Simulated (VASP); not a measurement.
# Sb (P4/mbm) in VASP: single point with PBE

Aim: the single point of Sb with PBE.

All numbers are computed with VASP 6.6.1; they aren't measurements. Logs are shortened: lines on timing, memory, paths and dates and some standing lists are left out, and cuts for length are marked.

### Step 1. The structure

The structure is tetragonal, space group P4/mbm (No. 127). The conventional cell has a = 9.536 Å, b = 9.536 Å, c = 2.984 Å, α = 90.00°, β = 90.00°, γ = 90.00°. Sb (site symmetry m) has 6 Sb at 2.88 to 2.98 Å as nearest neighbours. Around Sb (site symmetry mmm) lie 6 Sb at 2.88 to 2.98 Å.

The cell was built by a generator and needn't be a form met in nature.

### Step 2. Single point, PBE

Contents of INCAR:

```
SYSTEM = Sb
PREC = Accurate ; ENCUT = 520
EDIFF = 1E-7 ; ISMEAR = 0
SIGMA = 0.1 ; LREAL = .FALSE.
LASPH = .TRUE. ; NELM = 100
ALGO = Fast ; ISIF = 2
LWAVE = .FALSE. ; LCHARG = .FALSE.
GGA = PE ; NBANDS = 36
```

Contents of KPOINTS:

```
regular mesh
0
G
  2 2 6
  0 0 0
```

Contents of POSCAR:

```
Sb
1.0
    9.5364568800      0.0000000000      0.0000000000
    0.0000000000      9.5364568800      0.0000000000
    0.0000000000      0.0000000000      2.9838452200
Sb
10
Direct
    0.2079447100      0.9242209000      0.0000000000
    0.0757791000      0.2079447100      0.0000000000
    0.4242209000      0.7079447100      0.0000000000
    0.9242209000      0.7920552900      0.0000000000
    0.5757791000      0.2920552900      0.0000000000
    0.2920552900      0.4242209000      0.0000000000
    0.7079447100      0.5757791000      0.0000000000
    0.7920552900      0.0757791000      0.0000000000
    0.0000000000      0.5000000000      0.0000000000
    0.5000000000      0.0000000000      0.0000000000
```

Potentials or basis: VASP PAW PBE potentials, release 64 (Sb).

On the command line:

```console
cat potpaw_PBE.64/Sb/POTCAR > POTCAR
mpirun -np 1 vasp_std > vasp.out
```

OUTCAR:

```text
SYSTEM = Sb
   PREC = Accurate
   ENCUT = 520
   EDIFF = 1E-7
   ISMEAR = 0
   LREAL = .FALSE.
   LASPH = .TRUE.
   NELM = 100
   ISIF = 2
   GGA = PE

 ion  position               nearest neighbor table
   1  0.208  0.924  0.000-  10 2.88   3 2.92   4 2.98   2 2.98
   2  0.076  0.208  0.000-   9 2.88   6 2.92   8 2.98   1 2.98
   3  0.424  0.708  0.000-  10 2.88   1 2.92   7 2.98   6 2.98
   4  0.924  0.792  0.000-   9 2.88   7 2.92   8 2.98   1 2.98
   5  0.576  0.292  0.000-  10 2.88   8 2.92   6 2.98   7 2.98
   6  0.292  0.424  0.000-   9 2.88   2 2.92   5 2.98   3 2.98
   7  0.708  0.576  0.000-   9 2.88   4 2.92   5 2.98   3 2.98
   8  0.792  0.076  0.000-  10 2.88   5 2.92   2 2.98   4 2.98
   9  0.000  0.500  0.000-   2 2.88   4 2.88   6 2.88   7 2.88
  10  0.500  0.000  0.000-   1 2.88   3 2.88   5 2.88   8 2.88

  LATTYP: Found a simple tetragonal cell.
 ALAT       =     9.5364568800
 C/A-ratio  =     0.3128882412

  Lattice vectors:

 A1 = (   9.5364568800,   0.0000000000,   0.0000000000)
 A2 = (   0.0000000000,   9.5364568800,   0.0000000000)
 A3 = (   0.0000000000,   0.0000000000,   2.9838452200)

Analysis of symmetry for initial positions (statically):
=====================================================================
 Subroutine PRICEL returns:
 Original cell was already a primitive cell.

 Routine SETGRP: Setting up the symmetry group for a
 simple tetragonal supercell.

 Subroutine GETGRP returns: Found 16 space group operations
 (whereof  8 operations were pure point group operations)
 out of a pool of 16 trial point group operations.

The static configuration has the point symmetry C_4h.
 The point group associated with its full space group is D_4h.

Analysis of symmetry for dynamics (positions and initial velocities):
=====================================================================
 Subroutine PRICEL returns:
 Original cell was already a primitive cell.

 Routine SETGRP: Setting up the symmetry group for a
 simple tetragonal supercell.

 Subroutine GETGRP returns: Found 16 space group operations
 (whereof  8 operations were pure point group operations)
 out of a pool of 16 trial point group operations.

The dynamic configuration has the point symmetry C_4h.
 The point group associated with its full space group is D_4h.

 Subroutine INISYM returns: Found 16 space group operations
 (whereof  8 operations are pure point group operations),
 and found     1 'primitive' translations

----------------------------------------------------------------------------------------

                                     Primitive cell

  volume of cell :     271.3628

  direct lattice vectors                    reciprocal lattice vectors
     9.536456880  0.000000000  0.000000000     0.104860748  0.000000000  0.000000000
     0.000000000  9.536456880  0.000000000     0.000000000  0.104860748  0.000000000
     0.000000000  0.000000000  2.983845220     0.000000000  0.000000000  0.335138027

  length of vectors
     9.536456880  9.536456880  2.983845220     0.104860748  0.104860748  0.335138027

  position of ions in fractional coordinates (direct lattice)
     0.207944710  0.924220900  0.000000000
     0.075779100  0.207944710  0.000000000
     0.424220900  0.707944710  0.000000000
     0.924220900  0.792055290  0.000000000
     0.575779100  0.292055290  0.000000000
     0.292055290  0.424220900  0.000000000
     0.707944710  0.575779100  0.000000000
     0.792055290  0.075779100  0.000000000
     0.000000000  0.500000000  0.000000000
     0.500000000  0.000000000  0.000000000

  ion indices of the primitive-cell ions
   primitive index   ion index
                 1           1
                 2           2
                 3           3
                 4           4
                 5           5
                 6           6
                 7           7
                 8           8
                 9           9
                10          10

----------------------------------------------------------------------------------------

 KPOINTS: regular mesh

Automatic generation of k-mesh.
 Grid dimensions read from file:
 generate k-points for:    2    2    6

 Generating k-lattice:

  Cartesian coordinates                     Fractional coordinates (reciprocal lattice)
     0.052430374  0.000000000  0.000000000     0.500000000  0.000000000  0.000000000
     0.000000000  0.052430374  0.000000000     0.000000000  0.500000000  0.000000000
     0.000000000  0.000000000  0.055856338     0.000000000  0.000000000  0.166666667

  Length of vectors
     0.052430374  0.052430374  0.055856338

  Shift w.r.t. Gamma in fractional coordinates (k-lattice)
     0.000000000  0.000000000  0.000000000

 Subroutine IBZKPT returns following result:
 ===========================================

 Found     12 irreducible k-points:

 Following reciprocal coordinates:
            Coordinates               Weight
  0.000000  0.000000  0.000000      1.000000
  0.500000  0.000000  0.000000      2.000000
  0.500000  0.500000  0.000000      1.000000
  0.000000  0.000000  0.166667      2.000000
  0.500000  0.000000  0.166667      4.000000
  0.500000  0.500000  0.166667      2.000000
  0.000000  0.000000  0.333333      2.000000
  0.500000  0.000000  0.333333      4.000000
  0.500000  0.500000  0.333333      2.000000
  0.000000  0.000000  0.500000      1.000000
  0.500000  0.000000  0.500000      2.000000
  0.500000  0.500000  0.500000      1.000000
   k-points           NKPTS =     12   k-points in BZ     NKDIM =     12   number of bands    NBANDS=     36
   number of dos      NEDOS =    301   number of ions     NIONS =     10
   total plane-waves  NPLWV = 124416
   dimension x,y,z NGX =    72 NGY =   72 NGZ =   24
   dimension x,y,z NGXF=   144 NGYF=  144 NGZF=   48
   ions per type =              10
   NGX,Y,Z   is equivalent  to a cutoff of  12.55, 12.55, 13.37 a.u.
   NGXF,Y,Z  is equivalent  to a cutoff of  25.10, 25.10, 26.74 a.u.
 SYSTEM =  Sb
   PREC   = accura    normal or accurate (medium, high low for compatibility)
   ISTART =      0    job   : 0-new  1-cont  2-samecut
   ICHARG =      2    charge: 1-file 2-atom 10-const
   ISPIN  =      1    spin polarized calculation?
   LNONCOLLINEAR =      F non collinear calculations
   LSORBIT =      F    spin-orbit coupling
   LASPH  =      T    aspherical Exc in radial PAW
   ENCUT  =  520.0 eV  38.22 Ry    6.18 a.u.  17.73 17.73  5.55*2*pi/ulx,y,z
   NELM   =    100;   NELMIN=  2; NELMDL= -5     # of ELM steps
   EDIFF  = 0.1E-06   stopping-criterion for ELM
   LREAL  =      F    real-space projection
   EDIFFG = 0.1E-05   stopping-criterion for IOM
   NSW    =      0    number of steps for IOM
   IBRION =     -1    ionic relax: 0-MD 1-quasi-New 2-CG
   NFREE  =      0    steps in history (QN), initial steepest desc. (CG)
   ISIF   =      2    stress and relaxation
   ISYM   =      2    0-nonsym 1-usesym 2-fastsym
   POTIM  = 0.5000    time-step for ionic-motion
   TEBEG  =    0.0;   TEEND  =   0.0 temperature during run
   PSTRESS=    0.0 pullay stress
   NELECT =      50.0000    total number of electrons
   NUPDOWN=      -1.0000    fix difference up-down
   EMIN   =  10.00;   EMAX   =-10.00  energy-range for DOS
   EFERMI =   0.00;   METHOD = LEGACY
   ISMEAR =     0;   SIGMA  =   0.10  broadening in eV -4-tet -1-fermi 0-gaus
   EFERMI_NEDOS =   21; number of points for ismear=-14 and -15
   IALGO  =     68    algorithm
   IMIX   =      4    mixing-type and parameters
     AMIX     =   0.40;   BMIX     =  1.00
     AMIX_MAG =   1.60;   BMIX_MAG =  1.00
  volume/ion in A,a.u.               =      27.14       183.12
  Fermi-wavevector in a.u.,A,eV,Ry     =   0.931568  1.760409 11.807401  0.867820
  Thomas-Fermi vector in A             =   2.058075
   LORBIT       =      0    0 simple, 1 ext, 2 COOP (PROOUT), +10 PAW based schemes
   GGA     = PE    functional components
   LHFCALC =     F    Hartree Fock is set to
   AEXX    =    0.0000 exact exchange contribution
   IVDW    =     0    specifies the selected vdW correction
   LEPSILON=     F    determine dielectric tensor
   LRPA    =     F    only Hartree local field effects (RPA)
 non-spin polarized calculation
 RMM-DIIS sequential band-by-band and
 Gauss-broadening in eV      SIGMA  =   0.10
  energy-cutoff  :      520.00
  volume of cell :      271.36
 maximum number of plane-waves:      7363
 NGX is ok and might be reduce to    72
   NGX = 35   NGY = 35   NGZ = 11

 number of electron      50.0000009 magnetization

 Free energy of the ion-electron system (eV)
  ---------------------------------------------------
  ext. energy  EPLUGINS =         0.00000000
  ---------------------------------------------------
  free energy    TOTEN  =       -37.90055805 eV

  energy without entropy =      -37.83380163  energy(sigma->0) =      -37.86717984

 E-fermi :   8.4739     XC(G=0):  -9.9418

 val. band max:        8.4694732083   @ k =   0.5000   0.5000   0.1667
 cond. band min:       8.4856710580   @ k =   0.5000   0.0000   0.3333
 fundamental gap:      0.0161978496
 Fermi energy:         8.4739148302

 k-point     1 :       0.0000    0.0000    0.0000
  band No.  band energies     occupation
      1      -5.1375      2.00000
      2      -4.1840      2.00000
      3      -3.6066      2.00000
      4      -3.6066      2.00000
      5      -3.3951      2.00000
      6      -2.0100      2.00000
[... 28 lines left out ...]
     35      13.3238      0.00000
     36      13.4472      0.00000

 k-point     2 :       0.5000    0.0000    0.0000
  band No.  band energies     occupation
      1      -4.7835      2.00000
      2      -4.7835      2.00000
      3      -3.6924      2.00000
      4      -3.6924      2.00000
      5      -2.6778      2.00000
      6      -2.6778      2.00000
[... 28 lines left out ...]
     35      13.2255      0.00000
     36      13.2255      0.00000

 k-point     3 :       0.5000    0.5000    0.0000
  band No.  band energies     occupation
      1      -4.5728      2.00000
      2      -4.5728      2.00000
      3      -4.2284      2.00000
      4      -4.2284      2.00000
      5      -1.7174      2.00000
      6      -1.7174      2.00000
[... 28 lines left out ...]
     35      13.0154      0.00000
     36      13.0154      0.00000

 k-point     4 :       0.0000    0.0000    0.1667
  band No.  band energies     occupation
      1      -4.6893      2.00000
      2      -3.7376      2.00000
      3      -3.1586      2.00000
      4      -3.1586      2.00000
      5      -2.9435      2.00000
      6      -1.5586      2.00000
[... 28 lines left out ...]
     35      11.9579      0.00000
     36      12.0397      0.00000

 k-point     5 :       0.5000    0.0000    0.1667
  band No.  band energies     occupation
      1      -4.3355      2.00000
      2      -4.3355      2.00000
      3      -3.2444      2.00000
      4      -3.2444      2.00000
      5      -2.2265      2.00000
      6      -2.2265      2.00000
[... 187 lines left out ...]
 k-point    10 :       0.0000    0.0000    0.5000
  band No.  band energies     occupation
      1      -2.3029      2.00000
      2      -1.3735      2.00000
      3      -0.7602      2.00000
      4      -0.7602      2.00000
      5      -0.4769      2.00000
      6       0.9285      2.00000
[... 28 lines left out ...]
     35      11.6608      0.00000
     36      11.9711      0.00000

 k-point    11 :       0.5000    0.0000    0.5000
  band No.  band energies     occupation
      1      -1.9517      2.00000
      2      -1.9517      2.00000
      3      -0.8456      2.00000
      4      -0.8456      2.00000
      5       0.2413      2.00000
      6       0.2413      2.00000
[... 28 lines left out ...]
     35      11.2421      0.00000
     36      11.2421      0.00000

 k-point    12 :       0.5000    0.5000    0.5000
  band No.  band energies     occupation
      1      -1.7510      2.00000
      2      -1.7510      2.00000
      3      -1.3691      2.00000
      4      -1.3691      2.00000
      5       1.3609      2.00000
      6       1.3609      2.00000
[... 28 lines left out ...]
     35      11.0841      0.00000
     36      11.0851      0.00000

------------------------ aborting loop because EDIFF is reached ----------------------------------------

  FORCE on cell =-STRESS in cart. coord.  units (eV):
  Direction    XX          YY          ZZ          XY          YZ          ZX
  --------------------------------------------------------------------------------------
  -------------------------------------------------------------------------------------
  Total       24.9635622     24.9635622     16.7117706      0.0000000     -0.0000000      0.0000000
  in kB      147.3895696    147.3895696     98.6694389      0.0000000     -0.0000000      0.0000000
  external PRESSURE =     131.1495260 kB  Pullay stress =       0.0000000 kB

 VOLUME and BASIS-vectors are now :
 -----------------------------------------------------------------------------
  energy-cutoff  :      520.00
  volume of cell :      271.36
      direct lattice vectors                 reciprocal lattice vectors
     9.536456880  0.000000000  0.000000000     0.104860748  0.000000000  0.000000000
     0.000000000  9.536456880  0.000000000     0.000000000  0.104860748  0.000000000
     0.000000000  0.000000000  2.983845220     0.000000000  0.000000000  0.335138027

 POSITION                                       TOTAL-FORCE (eV/Angst)
 -----------------------------------------------------------------------------------
      1.98306      8.81379      0.00000        -0.845219      0.013020      0.000000
      0.72266      1.98306      0.00000        -0.013020     -0.845219      0.000000
      4.04556      6.75128      0.00000         0.013020     -0.845219      0.000000
      8.81379      7.55340      0.00000         0.013020      0.845219     -0.000000
      5.49089      2.78517      0.00000        -0.013020      0.845219     -0.000000
      2.78517      4.04556      0.00000         0.845219      0.013020      0.000000
      6.75128      5.49089      0.00000        -0.845219     -0.013020     -0.000000
      7.55340      0.72266      0.00000         0.845219     -0.013020     -0.000000
      0.00000      4.76823      0.00000         0.000000      0.000000      0.000000
      4.76823      0.00000      0.00000         0.000000      0.000000      0.000000
 -----------------------------------------------------------------------------------
    total drift:                                0.000000      0.000000      0.000000

  FREE ENERGIE OF THE ION-ELECTRON SYSTEM (eV)
  ---------------------------------------------------
  free  energy   TOTEN  =       -37.9005580521 eV

  energy  without entropy=      -37.8338016350  energy(sigma->0) =      -37.86717984
```

Wall time 82 s (1 thread of Intel Xeon Platinum 8488C (Sapphire Rapids), shared host); peak memory 0.38 GiB.

Results:

```yaml
Free_energy: -37.9006 eV
Pressure: 13.1 GPa
Largest_force: 0.845 eV/Å
Band_gap_on_the_k_mesh: none (metal or under the smearing width)
```

Forces on the atoms (eV/Å):
```
Sb  -0.845  0.013  0.000
Sb  -0.013 -0.845  0.000
Sb   0.013 -0.845  0.000
Sb   0.013  0.845  0.000
Sb  -0.013  0.845  0.000
Sb   0.845  0.013  0.000
Sb  -0.845 -0.013  0.000
Sb   0.845 -0.013  0.000
Sb   0.000  0.000  0.000
Sb   0.000  0.000  0.000
```

Levels at points of the mesh, in eV from the Fermi level:
```tsv
k point	band 23	band 24	band 25	band 26	band 27	band 28
(0.00, 0.00, 0.00)	0.79	0.91	1.78	2.83	2.91	2.91
(0.50, 0.00, 0.00)	0.11	0.11	2.77	2.77	3.27	3.27
(0.50, 0.50, 0.00)	-0.27	-0.27	2.18	2.18	2.66	2.66
(0.00, 0.00, 0.50)	-2.51	-1.74	-1.72	-1.72	-1.12	-0.23
(0.50, 0.00, 0.50)	-2.36	-2.36	-1.51	-1.51	-0.18	-0.18
(0.50, 0.50, 0.50)	-2.52	-2.52	-1.81	-1.81	0.70	0.70
```

Spin-orbit coupling is left out, which matters for the levels of Sb.
